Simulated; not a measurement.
# InBi: reading a single point

```
CELL_PARAMETERS angstrom
0.03295 3.41986 3.41899
3.44459 0.03412 3.41782
3.43280 3.40689 0.04592
ATOMIC_POSITIONS crystal
In 0.24986 0.27988 0.23718
Bi 0.99799 0.97870 0.00487
```

Method: PBE, no spin polarisation; PAW, plane waves to 420 eV, 5×5×5 (shifted by 0, 0.5, 0 steps) mesh, fermi-dirac occupations (width 0.1 eV), atoms fixed.

Task: Is it stable against the elements?

Result: 0.09 eV an atom against the elements' usual phases (free molecules for gases, crystals otherwise, with no correction for O₂ or N₂), so at this geometry it isn't bound against them. Relaxing would lower it.

Task: Is the cell too large or too small?

Result: The pressure is 1.4 GPa (compression positive), so with the atoms held at these fractions the cell would first expand; the forces are large, so a full relaxation may end otherwise. The principal stresses -1.3, 0.4, 5.0 GPa differ, so its shape would change too.

Task: Metal or insulator? Give the gap.

Result: The gap on the k mesh is 0.17 eV; the mesh may miss the band edges, so the true gap of this level can be smaller.

Task: Which atom feels the largest force, and which way?

Result: The largest is on Bi2 (and as large on other atoms): 1.49 eV/Å, components (0.85, -0.59, 1.08). It makes 165° with the line to a nearest neighbour, In1 at 2.74 Å, pointing away from it.

Origin: a known structure type with other elements, at an estimated volume, so it need not be a known compound. Caveats: an odd or shifted mesh can miss the band edges, so this level's true gap may be smaller; no spin-orbit coupling, which can shift this gap by tenths of an eV; the gap is not wide against the smearing.

Cost: the run behind this (2 atoms in its input) took 34 s on one thread (processor not recorded). The program was a development build.
